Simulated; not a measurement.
input.yaml

```yaml
crystal:
  lattice:
    - [2.7979777021, 0.0, 0.0]
    - [-1.398988851, 2.4231197692, 0.0]
    - [0.0, 0.0, 9.2756883907]
  atoms:
    - { symbol: Si, position: [0.0, 0.0, 1.0] }
    - { symbol: Si, position: [0.0, 0.0, 0.5] }
    - { symbol: Si, position: [0.3333333333, 0.6666666667, 0.25] }
    - { symbol: Si, position: [0.6666666667, 0.3333333333, 0.75] }
hamiltonian:
  xc: pbesol
  pseudopotentials:
    kind: paw
    paw:
      Si: "pseudopotentials/Si.paw"
basis:
  ecutwfc: 420
  fft_grid_basis: typed
kpoints:
  mp_grid: { grid: [15, 15, 4], shift: [0, 0, 0] }
magnetization:
  spin_polarized: false
scf:
  occupations: { method: fermi_dirac, width: 0.1 }
  lower_state_search: "off"
output:
  stress: true
  write_density: true
  write_potential: true
  elf: true
  volumetric_format: npy
```

Output

```
Warning: the record states the generating functional pbe (its physics header spells it `PBE`), which answers neither for hamiltonian.xc's functional nor for the pbesol family's — results may be inconsistent (PPs are generated against a specific XC)
Engine: dft, aarch64-unknown-linux-gnu
Pseudopotentials: kind: paw
Pseudopotential: Si, paw, valence charge 4, recommended cutoff 420 eV (normal) 
Functional definition: PBEsol
  exchange = pbesol_x
  correlation = pbesol_c
Crystal: 4 atoms, lattice volume = 62.888 Å³
Basis set: ecut = 420 eV, 1267 PW (Γ)
Bands: 12, of which v1, the nominal top of the filled ones, is band 8 counted from 1 (7 counted from 0)
Symmetry: 24 space group operations
Space group: P63/mmc (ITA 194), of the structure as read, at distance tolerance 4.0e-5 Å
k-points: 81 of 900
Non-local potential: Si, projectors of the file, l = 0: 2, l = 1: 2, l = 2: 2
PAW form: soft (Blöchl's): semilocal exchange-correlation on the pseudo side does not see the compensation charge
PAW frozen core: Si, regenerated for the run's functional, and the local potential with it (the file was generated under x = pbe(κ = 0.804, μ = 0.2195149727645171), c = pbe(β = 0.06672455060314922))
PAW one-centre angular grid: Si, 110 points (default); XC on 64 Gauss nodes
Initial density: superposition of atomic densities (neutral atoms: chi_scale 0, normalization atom), corrected by the library's trained network
Initial wavefunctions: pseudopotential atomic-orbital guess
Functional: x = pbesol(κ = 0.804, μ = 0.12345679012345678), c = pbesol(β = 0.046)
SCF iter   1: F=—  HF=-2484.220314 eV  |F-HF|=—  |Δ(HF+E_count)|=         —  Δρ=2.22e-3  dr2=2.34e-3  ethr=1.77e-3  ⟨swp⟩=6.1  Hψ=14521  notcnv=0
automatic band count: the SCF goes on with 16 bands, as 12 were too few: the levels above may hold too much charge
SCF iter   2: F=—  HF=-2484.220284 eV  |F-HF|=—  |Δ(HF+E_count)|=   2.95e-5  Δρ=1.33e-3  dr2=9.14e-4  ethr=1.46e-5  ⟨swp⟩=1.9  Hψ=2146  notcnv=0  defer=2
SCF iter   3: F=—  HF=-2484.220109 eV  |F-HF|=—  |Δ(HF+E_count)|=   1.75e-4  Δρ=8.44e-5  dr2=4.47e-6  ethr=5.71e-6  ⟨swp⟩=2.0  Hψ=1827  notcnv=0  defer=2
SCF iter   4: F=—  HF=-2484.220113 eV  |F-HF|=—  |Δ(HF+E_count)|=   4.01e-6  Δρ=2.80e-5  dr2=2.94e-7  ethr=2.79e-8  ⟨swp⟩=2.2  Hψ=1673  notcnv=0  defer=2
iter 5 did not close the SCF: its close was put off for the readings that it lacked (scf_convergence_deferred on its scf_iter line)
SCF iter   5: F=-2484.220113 eV  HF=-2484.220113 eV  |F-HF|=1.23e-8  |Δ(HF+E_count)|=   1.22e-7  Δρ=4.98e-6  dr2=2.20e-8  ethr=1.83e-9  ⟨swp⟩=2.4  Hψ=1868  notcnv=0  defer=2
SCF iter   6: F=-2484.220113 eV  HF=-2484.220113 eV  |F-HF|=3.17e-10  |Δ(HF+E_count)|=   2.68e-9  Δρ=1.41e-6  dr2=9.63e-10  ethr=1.38e-10  ⟨swp⟩=7.0  Hψ=7147  notcnv=0
SCF 1 converged in 6 iterations: F = -2484.220113 eV  dr2 = 9.63e-10
SCF converged after 6 iterations
Free energy (F): -2484.220113 eV
Harris-Foulkes:  -2484.220113 eV  (|F-HF|=3.17e-10)
Internal energy: -2484.153072 eV  (E = F + TS)
E sigma→0 (E₀):  -2484.186592 eV
Entropy (-TS):   -0.067041 eV (-16.760 meV/atom)
Fermi energy:    9.528529 eV
--- Per-component energies (eV) ---
  E_band       = 66.165413
  E_kinetic    = 157.433075
  E_local      = -1.500629  (includes V_loc(G=0)·N_el)
  E_nonlocal   = 101.236473
  E_hartree    = 2.285541
  E_xc         = -220.025937
  E_vxc        = -188.752109  (∫ρ·V_xc dr)
  E_paw        = -1992.474362  (= ΣΔE_a)
  E_vpaw       = -6.822503  (= ΣTr[D̂ρ^β])
  E_aug_tail   = 0.000029  (compensation charges beyond the density's cutoff)
  E_ewald      = -531.233505
  E_core_change = 0.126243  (= ΣΔE_core)
  E_smearing   = -0.067041  (= −TS)
  E_closure    = 0.000000  (closes the sum)
  Σ components = -2484.220113   (vs F -2484.220113, Δ=0.00e0)
--- Stress (GPa, compression-positive) ---
       -8.921607      -0.000000       0.000000
        0.000000      -8.921607       0.000000
        0.000000       0.000000      -7.309975
  P = ⅓ Tr σ = -8.3844 GPa (-83.844 kbar)
--- Band table (eV; the first three rows and the last of 81) ---
  k-point 0: bands = ["-4.1434", "-2.4690", "-2.4677", "1.9772", "3.0681", "10.5159", "10.5159", "17.3885", "17.3885", "17.9690", "17.9690", "18.4836", "18.4836", "19.3911", "19.3911", "19.4656"]
  k-point 1: bands = ["-4.0382", "-3.1990", "-1.5348", "0.8949", "4.3404", "8.2797", "12.8879", "17.4520", "17.4520", "17.7610", "17.8498", "17.8498", "18.5771", "18.5771", "19.1705", "19.1705"]
  k-point 2: bands = ["-3.7230", "-3.7230", "-0.4055", "-0.4055", "6.2092", "6.2092", "15.3437", "15.3437", "17.6266", "17.6266", "17.6266", "17.6266", "18.8249", "18.8249", "18.8249", "18.8249"]
  k-point 80: bands = ["3.9882", "3.9882", "4.0802", "4.0802", "4.9502", "4.9502", "7.2180", "7.2180", "7.4692", "7.4692", "8.0610", "8.0610", "13.2570", "13.2570", "13.3503", "13.3503"]
```

The PBEsol equation of state behind this (4 atoms in its input) took 5.9 s of wall time on 2 threads of Arm Neoverse N1. The host was shared, so the time is rough. The program was a development build.
